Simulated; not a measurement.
Start of a relaxation of YLu₂F:

```cif
data_structure
_symmetry_space_group_name_H-M 'P6/mmm'
_symmetry_Int_Tables_number 191
_cell_length_a 5.5500
_cell_length_b 5.5500
_cell_length_c 3.8125
_cell_angle_alpha 90.000
_cell_angle_beta 90.000
_cell_angle_gamma 120.000
_cell_volume 101.70
loop_
_atom_site_label
_atom_site_type_symbol
_atom_site_symmetry_multiplicity
_atom_site_Wyckoff_symbol
_atom_site_fract_x
_atom_site_fract_y
_atom_site_fract_z
_atom_site_occupancy
Y1 Y 1 b 0.00000 0.00000 0.50000 1
Lu1 Lu 2 c 0.33333 0.66667 0.00000 1
F1 F 1 a 0.00000 0.00000 0.00000 1
```

Theory: DFT PBE, scalar-relativistic, plane waves, PAW. Cutoff 420 eV, Gaussian smearing, Γ-centred meshes. Cell and atoms relax first on a coarse mesh and then on a finer one. In between, the cell is made exact in the group found at 0.06 Å. In metals the finer mesh still leaves noise of several meV/atom or more. The steps can't lower the symmetry of their start. No spin polarisation.

A guess keeps its type if space group and coordination stay and the shape of the cell changes little (axis ratios within about 15 %, angles within 6°); the volume may change.

Question: Will the relaxed cell still be of the starting type?

Answer: It keeps its type. The symmetry stays P6/mmm (No. 191). The volume per atom grows by 19.0 %, from 25.4 to 30.3 Å³. The shortest distance goes from 1.91 Å (Y–F) to 2.07 Å (Y–F). The ratio c/a of the conventional cell changes by a factor of 1.03. Counting neighbours within 15 % of an atom's shortest distance, the start has F 2, Lu 6, Y 2 and the end F 2, Lu 6, Y 2.

The last run used a 12×12×12 mesh for its 4-atom cell and Gaussian smearing of 0.10 eV. A structure relaxed within its symmetry needn't be a true minimum. Another cell of YLu2F relaxed alike, in P4/mmm, lies 68 meV/atom lower, so this cell isn't the stable form at this level.

Wall times with 4 atoms in the input, where recorded: PBE single point, 8.7 s; PBE cell relaxation (3 runs), 72 s to 4.2 min each. They ran on one thread of Arm Neoverse V1. Launch command: `dft run input.yaml --threads 1 --pin off --max-ram 2560MiB --backend cpu --events-out ev --progress --plain --runs-dir out`. Each time covers all that its run computed. The hosts were shared with other jobs. The program was a development build.
